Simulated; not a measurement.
This input for EuSi₂ (MoSi2-type structure) was spoiled on purpose:

```yaml
crystal:
  lattice:
    - [-1.6948316757, 1.6948316757, 5.2709426121]
    - [1.6948316757, -1.6948316757, 5.2709426121]
    - [1.6948316757, 1.6948316757, -5.2709426121]
  atoms:
    - { symbol: Eu, position: [0.0, 0.0, 0.0], spin: 7.0 }
    - { symbol: Si, position: [0.293633432, 0.293633432, 0.0] }
    - { symbol: Si, position: [0.706366568, 0.706366568, 0.0] }
basis:
  ecutwfc: 420
  ecutrho_ratio: 4
kpoints:
  mp_grid: { grid: [14, 14, 14] }
hamiltonian:
  xc: pbe
scf:
  occupations: { method: fermi_dirac, width: 0.3 }
  n_extra_bands: 0
  max_iter: 80
output:
  forces: true
  stress: true
magnetization:
  spin_polarized: true
```

Launched as:
```sh
dft run input.yaml --threads 2 --pin off --max-ram 2662MiB --backend cpu --events-out ev --progress --plain --runs-dir out
```

**Question.** What is wrong with it?

**Answer.** Too few bands. Against the sound input: scf.n_extra_bands: 0; scf.occupations: {"method": "gaussian", "width": 0.05} → {"method": "fermi_dirac", "width": 0.3} (the cap on iterations is only a precaution).

What the program printed:

```
Error: inconsistent input (scf.n_extra_bands): n_bands = 13 cannot host the net starting moment |Σ_I m_I| = 7.0000 μB: with N_el = 25 the majority spin channel must hold (N_el + |M|)/2 = 16.0000 electrons at no more than one per band — at least 16 bands (13 bands cap the reachable moment at 2·n_bands − N_el = 1.0000 μB); raise scf.n_extra_bands until at least 16 bands are solved (omitted, it auto-derives to 22)
```

The input was refused before any iteration. Run time: 0.05 s on 2 threads of Arm Neoverse V2 (shared host), peak memory 0.078 GiB. The run before the change (PBE, 420 eV, 14×14×14 mesh) gave:

| run | P (GPa) | gap on the mesh (eV) | cell moment (μB) | largest force component (eV/Å) |
| --- | --- | --- | --- | --- |
| sound | 0.0 | metal | 6.92 | 0.007 |

The two runs also differ in their start: the sound one had the moments 7.40, 0.00, 0.00 μB typed, and went on from the state of an earlier run.

This is a trial structure; measured cells of the compound in the Crystallography Open Database are in space group P6/mmm.

Of that run: Without a U the 4f levels of Eu lie too near the Fermi level, so their share of the states there, and what hangs on it, is overstated. The run wasn't fully tested for a lower electronic state. The moments were started parallel, and the real magnetic order may be another.
